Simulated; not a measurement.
All numbers below come from an electronic-structure code, DFT PBE, scalar-relativistic, plane waves, PAW. All cells share a 420 eV cutoff and Γ-centred k meshes spaced at most about 0.3 Å⁻¹ (about 0.25 or finer for metals, 2π included). No spin polarisation.

Temperature and zero-point effects are left out.

Compare these two cells of Ti3C2, each relaxed at this level.

1.

```yaml
crystal:
  lattice:
    - [3.09564, 0.00000, 0.00000]
    - [-1.54782, 2.68090, 0.00000]
    - [0.00000, 0.00000, 7.30789]
  atoms:
    - { symbol: Ti, position: [0.00000, 0.00000, 0.00000] }
    - { symbol: Ti, position: [0.33333, 0.66667, 0.67892] }
    - { symbol: Ti, position: [0.66667, 0.33333, 0.32108] }
    - { symbol: C, position: [0.33333, 0.66667, 0.17649] }
    - { symbol: C, position: [0.66667, 0.33333, 0.82351] }
```

2.

```yaml
crystal:
  lattice:
    - [3.46951, 0.00000, 0.00000]
    - [-1.73475, 3.00468, 0.00000]
    - [0.00000, 0.00000, 5.91259]
  atoms:
    - { symbol: Ti, position: [0.00000, 0.00000, 0.69918] }
    - { symbol: Ti, position: [0.00000, 0.00000, 0.30081] }
    - { symbol: Ti, position: [0.66667, 0.33333, 0.00000] }
    - { symbol: C, position: [0.66667, 0.33333, 0.50000] }
    - { symbol: C, position: [0.33333, 0.66667, 0.00000] }
```

Question: Which would you expect to be lower, and how large is the difference?

Answer: Cell 1 is lower, by 0.92 eV/atom. Cell 1 has space group P-3m1 (No. 164), 12.1 Å³/atom and no gap on its mesh; cell 2 has space group P-6m2 (No. 187), 12.3 Å³/atom and no gap. Counting C atoms around Ti (those within 1.25 times the shortest such distance or 1.15 times the sum of covalent radii; a plus sign parts nearer from farther groups; a slash parts the counts of unlike sites), cell 1 has Ti 3/6 and cell 2 has Ti 3/3+3. In cell 1, Ti on a site of symmetry -3m has 6 C at 2.20 Å; Ti on a site of symmetry 3m has 3 C at 2.08 Å; C is surrounded by 3 Ti at 2.08 Å and 3 Ti at 2.20 Å. In cell 2, around Ti on a site of symmetry 3m lie 3 C at 2.32 Å, 1 Ti at 2.36 Å, 3 C at 2.68 Å and 3 Ti at 2.68 Å; around Ti on a site of symmetry -6m2 lie 3 C at 2.00 Å and 6 Ti at 2.68 Å; around C on its first site lie 6 Ti at 2.32 Å; 1 more site not described. Both come from invented guesses. Shaken at random and relaxed again, cell 1 came back. Checks on cell 1: no imaginary mode on a 3×3×1 q mesh.

Cells without such a test can be saddle points.
